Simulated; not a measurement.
Calculated with an electronic-structure code: ZnCuPO, relaxation

Launch command:

```bash
dft run input.yaml --threads 2 --pin off --max-ram 4096MiB --backend cpu --events-out ev --progress --plain --runs-dir out
```

The input file (plane waves):

```yaml
crystal:
  lattice:
    - [3.502869, 0.12393, 0.022139]
    - [0.12393, 3.552139, -0.04706]
    - [0.048049, -0.102136, 7.590209]
  atoms:
    - { symbol: Zn, position: [0.21895, 0.304736, 0.690156] }
    - { symbol: Zn, position: [0.768894, 0.750349, 0.368047] }
    - { symbol: Cu, position: [0.694489, 0.221756, 0.975992], spin: 1.0 }
    - { symbol: Cu, position: [0.257083, 0.702892, 0.999989], spin: -1.0 }
    - { symbol: P, position: [0.247496, 0.256892, 0.195787] }
    - { symbol: P, position: [0.741317, 0.802607, 0.792916] }
    - { symbol: O, position: [0.766297, 0.286746, 0.52504] }
    - { symbol: O, position: [0.262474, 0.688964, 0.511596] }
kpoints:
  mp_grid: { grid: [5, 5, 3], shift: [0.5, 0.5, 0.5] }
magnetization:
  spin_polarized: true
scf:
  occupations: { method: fermi_dirac }
  lower_state_search: "off"
hamiltonian:
  pseudopotentials: { kind: paw }
  xc: pbe
basis:
  ecutwfc: 420
  fft_grid_basis: typed
relax:
  max_steps: 60
  cell: { p_target: 5.0 }
  f_tol: 0.03
output:
  forces: true
  stress: true
  eigenvalues: true
  populations: true
  elf: true
  write_potential: true
  volumetric_format: npy
  dos:
    e_range: [-12, 8]
    de: 0.05
    projected: { site_lists: { Cu: [Cu], O: [O], P: [P], Zn: [Zn] } }
  bader: false
checkpoint:
  read: saved_state
```

Origin of the cell: a cell with some sites substituted, so it need not be a known compound.

The smearing width isn't typed, so it takes its default of 0.1 eV.

The saved state is a converged single point of the same cell. Its moments changed on the way.

Steps («new basis» is an SCF on plane waves selected anew at the same cell):

| step | ΔH (meV/atom) | max force component (eV/Å) | P (GPa) | volume (Å³) | SCF iterations | step was |
| --- | --- | --- | --- | --- | --- | --- |
| 1 | 0.0 | 2.180 | 17.23 | 94.30 | 16 | accepted |
| 3 | -265.4 | 1.197 | 5.48 | 100.45 | 18 | accepted |
| 5 | -374.7 | 0.462 | 5.70 | 105.67 | 14 | accepted |
| 7 | -418.6 | 0.289 | 5.26 | 110.64 | 15 | accepted |
| 9 | -434.9 | 0.126 | 4.93 | 112.14 | 14 | accepted |
| 11 | -438.2 | 0.087 | 5.16 | 110.91 | 21 | accepted |
| 13 | -442.2 | 0.044 | 5.18 | 108.34 | 14 | accepted |
| 15 | -442.3 | 0.008 | 5.04 | 108.73 | 9 | accepted |
| 17 | -456.0 | 0.025 | 5.14 | 110.19 | 10 | accepted |
| 19 | -457.1 | 0.119 | 4.45 | 110.99 | 10 | accepted |
| 21 | -470.7 | 0.356 | 4.06 | 110.83 | 13 | accepted |
| 23 | -436.5 | 2.353 | 10.17 | 104.83 | 12 | rejected |
| 25 | -522.3 | 0.640 | 6.82 | 104.40 | 14 | accepted |
| 27 | -549.8 | 0.583 | 2.92 | 105.88 | 14 | accepted |
| 29 | -560.2 | 0.104 | 5.08 | 103.58 | 10 | accepted |
| 31 | -561.8 | 0.048 | 5.20 | 103.80 | 15 | accepted |
| 33 | -562.0 | 0.042 | 4.86 | 104.02 | 13 | accepted |
| 35 | -562.4 | 0.040 | 5.11 | 103.84 | 13 | accepted |
| 37 | -564.0 | 0.095 | 5.27 | 104.22 | 10 | accepted |
| 39 | -568.6 | 0.188 | 4.98 | 104.69 | 13 | accepted |
| 41 | -573.2 | 0.082 | 5.22 | 105.16 | 20 | accepted |
| 43 | -573.9 | 0.172 | 5.34 | 106.03 | 12 | accepted |
| 45 | -574.7 | 0.054 | 4.91 | 106.01 | 9 | accepted |
| 47 | -603.6 | 0.084 | 7.68 | 105.94 | 16 | new basis |
| 49 | -617.0 | 0.118 | 5.09 | 108.85 | 11 | accepted |
| 51 | -617.4 | 0.009 | 5.02 | 108.76 | 9 | accepted |
| 53 | -618.9 | 0.027 | 5.02 | 109.09 | 11 | accepted |
| 55 | -619.0 | 0.007 | 5.01 | 109.05 | 9 | new basis |

Step 1, with forces in eV/Å:

```xyz
8
Lattice="3.503 0.124 0.022 0.124 3.552 -0.047 0.048 -0.102 7.590" Properties=species:S:1:pos:R:3:forces:R:3 pbc="T T T" step=1
Zn    0.838    1.039    5.229    0.484   -0.625   -1.401
Zn    2.804    2.723    2.775   -0.138    0.526    1.326
Cu    2.507    0.774    7.413    1.739    1.383    1.765
Cu    1.036    2.426    7.563   -1.489    1.840    0.026
P     0.908    0.923    1.479   -0.479   -0.862    0.261
P     2.734    2.862    5.997   -0.087   -2.180   -1.104
O     2.745    1.060    3.989   -0.338   -2.121    0.044
O     1.029    2.428    3.857    0.309    2.041   -0.917
```

Step 4, with forces in eV/Å:

```xyz
8
Lattice="3.733 0.085 0.073 0.085 3.740 -0.048 0.163 -0.117 7.430" Properties=species:S:1:pos:R:3:forces:R:3 pbc="T T T" step=4
Zn    1.098    0.908    4.685    0.250   -0.311   -0.939
Zn    3.086    2.705    3.022    0.013   -0.138    0.483
Cu    2.798    0.972    7.439    0.140    0.047    0.293
Cu    1.036    2.779    7.448   -0.196    0.249   -0.175
P     0.758    1.067    1.391   -0.141    0.025   -0.507
P     2.941    2.856    6.071   -0.129   -0.047    0.649
O     3.004    0.785    3.954    0.009    0.302    0.357
O     1.220    2.685    3.677    0.053   -0.127   -0.161
```

Step 7, with forces in eV/Å:

```xyz
8
Lattice="3.865 0.028 0.038 0.033 3.750 -0.071 0.091 -0.161 7.638" Properties=species:S:1:pos:R:3:forces:R:3 pbc="T T T" step=7
Zn    1.513    0.609    4.553   -0.073    0.116   -0.116
Zn    3.463    2.464    3.295    0.289   -0.115    0.001
Cu    2.413    1.085    7.686   -0.059   -0.081   -0.060
Cu    0.560    2.971    7.511   -0.004    0.123    0.016
P     0.385    1.290    1.191   -0.100    0.025    0.212
P     2.536    2.927    6.340   -0.036    0.014    0.103
O     3.463    0.562    4.282    0.088    0.030   -0.018
O     1.555    2.448    3.650   -0.105   -0.112   -0.139
```

Step 12, with forces in eV/Å:

```xyz
8
Lattice="3.867 0.032 -0.001 0.036 3.783 -0.095 0.010 -0.211 7.555" Properties=species:S:1:pos:R:3:forces:R:3 pbc="T T T" step=12
Zn    1.918    0.810    4.467    0.002   -0.059   -0.035
Zn    3.872    2.681    3.214   -0.017   -0.053   -0.090
Cu    1.922    0.801    7.577   -0.006   -0.039   -0.022
Cu    0.042    2.761    7.465   -0.019   -0.012    0.018
P    -0.021    1.108    1.202   -0.003    0.045    0.113
P     1.973    2.654    6.275    0.021    0.020    0.023
O     3.852    0.762    4.172    0.000    0.072   -0.001
O     1.937    2.671    3.467    0.022    0.027   -0.005
```

Step 16, with forces in eV/Å:

```xyz
8
Lattice="3.847 0.025 0.007 0.028 3.767 -0.038 0.023 -0.090 7.506" Properties=species:S:1:pos:R:3:forces:R:3 pbc="T T T" step=16
Zn    1.920    0.918    4.434   -0.001    0.002    0.006
Zn    3.860    2.809    3.155    0.001   -0.003   -0.005
Cu    1.928    0.857    7.586    0.000   -0.001    0.000
Cu    0.028    2.756    7.502    0.000    0.000    0.003
P    -0.020    0.976    1.286    0.000    0.002    0.005
P     1.953    2.727    6.297    0.000   -0.001   -0.008
O     3.844    0.920    4.153    0.001    0.003   -0.016
O     1.936    2.806    3.437   -0.001   -0.001    0.016
```

Step 19, with forces in eV/Å:

```xyz
8
Lattice="3.900 -0.012 -0.006 -0.013 3.940 -0.125 0.005 -0.285 7.233" Properties=species:S:1:pos:R:3:forces:R:3 pbc="T T T" step=19
Zn    1.941    0.839    4.202   -0.013   -0.022   -0.016
Zn    3.881    2.795    3.010   -0.010    0.008   -0.010
Cu    1.939    0.577    7.232   -0.022   -0.030    0.076
Cu   -0.053    2.818    7.213   -0.008    0.013   -0.086
P    -0.015    1.166    1.160    0.043    0.003   -0.034
P     1.891    2.512    6.052    0.000   -0.007    0.007
O     3.888    0.800    3.825    0.006    0.022   -0.055
O     1.931    2.821    3.370    0.005    0.013    0.119
```

Step 22, with forces in eV/Å:

```xyz
8
Lattice="3.897 -0.003 0.006 -0.013 4.219 -0.165 0.039 -0.386 6.695" Properties=species:S:1:pos:R:3:forces:R:3 pbc="T T T" step=22
Zn    1.939    0.822    3.863   -0.011   -0.228   -0.238
Zn    3.877    3.004    2.787    0.018    0.231    0.184
Cu    1.979    0.258    6.801   -0.035    0.670    0.105
Cu    0.004    3.208    6.528    0.042   -0.697   -0.146
P     0.000    1.544    0.929   -0.047   -0.571   -0.108
P     1.946    2.307    5.693    0.028    0.595    0.139
O     3.886    0.821    3.129    0.029   -0.120   -0.030
O     1.932    3.011    3.507   -0.023    0.120    0.094
```

Step 26, with forces in eV/Å:

```xyz
8
Lattice="3.800 0.008 0.004 -0.012 4.391 -0.048 0.026 -0.148 6.112" Properties=species:S:1:pos:R:3:forces:R:3 pbc="T T T" step=26
Zn    1.881    0.941    3.561    0.009    0.286    0.722
Zn    3.777    3.301    2.602    0.000   -0.167   -0.741
Cu    1.916    0.693    6.187   -0.015   -0.190   -0.347
Cu    0.001    3.449    6.070   -0.027    0.221    0.280
P    -0.013    1.435    1.010   -0.001    0.401    0.115
P     1.900    2.854    5.140    0.021   -0.572    0.280
O     3.784    0.937    2.705   -0.005   -0.058    0.680
O     1.877    3.301    3.470    0.018    0.078   -0.989
```

Step 31, with forces in eV/Å:

```xyz
8
Lattice="3.775 0.018 -0.005 -0.005 4.437 -0.005 0.004 -0.056 6.198" Properties=species:S:1:pos:R:3:forces:R:3 pbc="T T T" step=31
Zn    1.865    0.980    3.804    0.001   -0.004    0.015
Zn    3.752    3.434    2.473    0.003   -0.005   -0.024
Cu    1.868    0.781    6.296   -0.003   -0.015    0.048
Cu   -0.016    3.600    6.170    0.002    0.018   -0.045
P    -0.025    1.465    1.109   -0.005    0.030    0.010
P     1.873    2.948    5.183    0.003   -0.033    0.009
O     3.753    1.008    2.825    0.000   -0.001    0.006
O     1.867    3.386    3.458   -0.001    0.011   -0.019
```

Step 35, with forces in eV/Å:

```xyz
8
Lattice="3.789 0.020 -0.007 -0.003 4.457 -0.017 0.000 -0.083 6.149" Properties=species:S:1:pos:R:3:forces:R:3 pbc="T T T" step=35
Zn    1.876    0.934    3.785   -0.012    0.024    0.016
Zn    3.767    3.436    2.423    0.010   -0.040   -0.016
Cu    1.868    0.797    6.274   -0.008    0.008   -0.017
Cu   -0.018    3.678    6.025    0.009    0.021   -0.001
P    -0.029    1.483    1.135    0.010    0.005    0.008
P     1.880    2.938    5.139   -0.010   -0.002    0.003
O     3.766    0.944    2.824    0.011    0.006   -0.016
O     1.876    3.348    3.411   -0.010   -0.021    0.022
```

Step 38, with forces in eV/Å:

```xyz
8
Lattice="3.797 0.022 -0.002 -0.001 4.482 -0.021 0.013 -0.093 6.124" Properties=species:S:1:pos:R:3:forces:R:3 pbc="T T T" step=38
Zn    1.876    0.895    3.774    0.003    0.070    0.036
Zn    3.794    3.397    2.409   -0.012   -0.094   -0.047
Cu    1.885    0.914    6.224    0.000    0.007   -0.027
Cu   -0.005    3.866    5.895    0.002    0.064   -0.011
P    -0.029    1.465    1.185   -0.002    0.045    0.026
P     1.898    3.010    5.160   -0.002   -0.012    0.029
O     3.774    0.829    2.836    0.018    0.006   -0.047
O     1.891    3.238    3.412   -0.008   -0.086    0.040
```

Step 42, with forces in eV/Å:

```xyz
8
Lattice="3.751 0.023 -0.004 -0.005 4.554 0.022 0.003 -0.002 6.187" Properties=species:S:1:pos:R:3:forces:R:3 pbc="T T T" step=42
Zn    1.860    0.999    3.865   -0.001   -0.175    0.034
Zn    3.734    3.364    2.467    0.000   -0.018    0.005
Cu    1.849    1.218    6.315    0.031    0.047    0.045
Cu   -0.024    4.338    5.801   -0.025    0.019   -0.006
P    -0.028    1.463    1.272   -0.026   -0.192   -0.059
P     1.855    3.290    5.287    0.029    0.019   -0.085
O     3.734    0.678    2.829   -0.002    0.120   -0.036
O     1.858    3.012    3.538   -0.007    0.180    0.101
```

Step 47, with forces in eV/Å:

```xyz
8
Lattice="3.739 0.022 -0.005 -0.006 4.562 0.009 0.001 -0.029 6.211" Properties=species:S:1:pos:R:3:forces:R:3 pbc="T T T" step=47
Zn    1.850    0.961    3.890   -0.001   -0.074    0.007
Zn    3.718    3.343    2.471   -0.001   -0.064   -0.017
Cu    1.843    1.227    6.337    0.000    0.003    0.003
Cu   -0.026    4.347    5.795    0.000   -0.002   -0.001
P    -0.028    1.438    1.277    0.000   -0.005   -0.009
P     1.849    3.280    5.291    0.000   -0.007   -0.001
O     3.719    0.659    2.826    0.001    0.064    0.022
O     1.848    3.005    3.555    0.000    0.084   -0.004
```

Step 50, with forces in eV/Å:

```xyz
8
Lattice="3.653 0.018 -0.003 -0.022 4.805 -0.014 0.006 -0.085 6.204" Properties=species:S:1:pos:R:3:forces:R:3 pbc="T T T" step=50
Zn    1.806    0.959    3.907    0.000    0.007   -0.021
Zn    3.621    3.439    2.461   -0.001    0.041    0.040
Cu    1.806    1.376    6.313    0.004   -0.003    0.005
Cu   -0.036    4.641    5.721   -0.001   -0.020   -0.029
P    -0.026    1.474    1.305   -0.003   -0.029    0.021
P     1.796    3.426    5.271    0.001    0.015   -0.026
O     3.634    0.567    2.768    0.001   -0.050    0.008
O     1.797    3.048    3.574    0.000    0.039    0.002
```

Step 55, with forces in eV/Å:

```xyz
8
Lattice="3.642 0.018 -0.003 -0.023 4.817 -0.019 0.006 -0.098 6.216" Properties=species:S:1:pos:R:3:forces:R:3 pbc="T T T" step=55
Zn    1.801    0.955    3.913    0.000    0.003    0.001
Zn    3.609    3.431    2.475    0.000   -0.005   -0.001
Cu    1.801    1.383    6.322    0.000    0.003    0.001
Cu   -0.037    4.654    5.714    0.000   -0.002   -0.001
P    -0.026    1.467    1.312    0.001    0.001   -0.007
P     1.790    3.430    5.275    0.000   -0.005   -0.001
O     3.623    0.548    2.767    0.000    0.002    0.001
O     1.790    3.046    3.580    0.000    0.003    0.006
```

| Property | Result |
| --- | --- |
| Enthalpy lowered by | 619.0 meV/atom |
| Volume change | 15.63 % |
| Final pressure | 5.01 GPa |
| Relaxation steps listed | 55 |
| Gap on the mesh | none (metal) |

Caveats: a starting moment was lost; no dispersion correction, so spacings can come out too large where layers or molecules are weakly bound; no moments, though an odd count or open d shells may carry them; the k mesh is coarse if the cell is a metal.

It ran for 41 min on 2 threads of Arm Neoverse V2, with other jobs on the host, peak memory 0.82 GiB, from a saved density.
